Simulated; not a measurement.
**Os vacancy in LuSi2Os2, calculated**

All numbers are calculated (PBEsol, no spin polarisation, no spin-orbit coupling; PAW set soft_2, 420 eV, k-mesh 3×3×3), not measured.

The relaxed host crystal (no gap at this level of theory):

```yaml
crystal:
  lattice:
    - [-2.05249, 2.05249, 4.76483]
    - [2.05249, -2.05249, 4.76483]
    - [2.05249, 2.05249, -4.76483]
  atoms:
    - { symbol: Lu, position: [0.00000, 0.00000, 0.00000] }
    - { symbol: Os, position: [0.75000, 0.25000, 0.50000] }
    - { symbol: Os, position: [0.25000, 0.75000, 0.50000] }
    - { symbol: Si, position: [0.37466, 0.37466, 0.00000] }
    - { symbol: Si, position: [0.62534, 0.62534, 0.00000] }
```

Supercell of 25 atoms, rows of the matrix [[-1,0,-2],[0,-2,-1],[-1,1,1]] times the cell vectors; Os vacancy at (0.750, 0.250, 0.500) in fractions of the cell above. Atoms are relaxed at the host's cell.

Distances from the empty Os site (Å), by shell of the perfect crystal:

```csv
shell,perfect crystal,"relaxed, charge 0"
4 Si,2.37,2.18
4 Os,2.90,2.94
4 Lu,3.14,3.13
```

```json
{"charge": "0", "gap of the cell on the mesh (eV)": "0.00"}
```

Formation energy of the neutral defect: 1.71 eV, taking atoms from and to the elements' standard states (no corrections for gases), so it belongs to those chemical potentials alone.

Relaxed cell at charge 0:

```
LuSi2Os2 V_Os charge 0
1.0
    -2.0525   -6.1575    4.7648
    -6.1575    2.0525   -4.7648
     6.1575   -2.0525   -4.7648
Lu Os Si
5 9 10
Direct
  0.3985 0.8022 0.6016
  0.0000 0.0000 0.0000
  0.2006 0.3984 0.7969
  0.7994 0.5964 0.1978
  0.6015 0.2031 0.4036
  0.0966 0.4490 0.1437
  0.3054 0.8563 0.9530
  0.9034 0.0470 0.3524
  0.6946 0.6476 0.5510
  0.6999 0.1435 0.0502
  0.3001 0.3504 0.4437
  0.5000 0.7500 0.2500
  0.0933 0.9498 0.6496
  0.9067 0.5563 0.8565
  0.7786 0.2320 0.8249
  0.3999 0.4235 0.2162
  0.6001 0.8163 0.0236
  0.2214 0.0463 0.4535
  0.0000 0.6270 0.6270
  0.7927 0.9764 0.5765
  0.4072 0.1751 0.9537
  0.5928 0.5465 0.7680
  0.2073 0.7838 0.1837
  0.0000 0.3730 0.3730
```

Caveats: small supercell, so energies and levels can be off by tenths of an eV; the atoms kept the symmetry of the start, so a distorted state could lie lower.

The vacancy relaxes almost entirely through its silicon shell: the four Si atoms move in from 2.37 to 2.18 Å, while the Os neighbours retreat slightly and Lu hardly moves. The relaxed coordinates show no new Si-Si bonds across the void. Instead, each of these Si atoms sinks towards the Os layer, shortening two of its three remaining Os-Si bonds and stretching its Si-Si bond to the next layer. This suggests that Si makes up for the lost Os partner by strengthening its covalent Si p-Os d bonding within the layer. Lu, bound more ionically and less directionally, has little reason to respond.

Because the host is metallic, its conduction electrons screen the missing atom, and the vacancy has no series of charge states like that of a defect in a semiconductor. The formation energy of 1.71 eV refers to equilibrium with elemental Os, the Os-rich limit; Os-poor conditions would lower it. On its own, it doesn't show whether Os vacancies outnumber other native defects.

Wall time of the runs, where recorded: PBEsol single point (25 atoms), 2.2 s; PBEsol cell relaxation (2 runs, 5 atoms), 4.6 s each; PBEsol relaxation (24 atoms), 24 s. They ran on 8 threads of AMD EPYC 9R45 (Zen 5). Launch command: `dft run input.yaml --threads 8 --pin off --max-ram 14336MiB --backend cpu --events-out ev --progress --plain --runs-dir out`. Each time covers all that its run computed. The machines were shared with other jobs. The program was a development build.
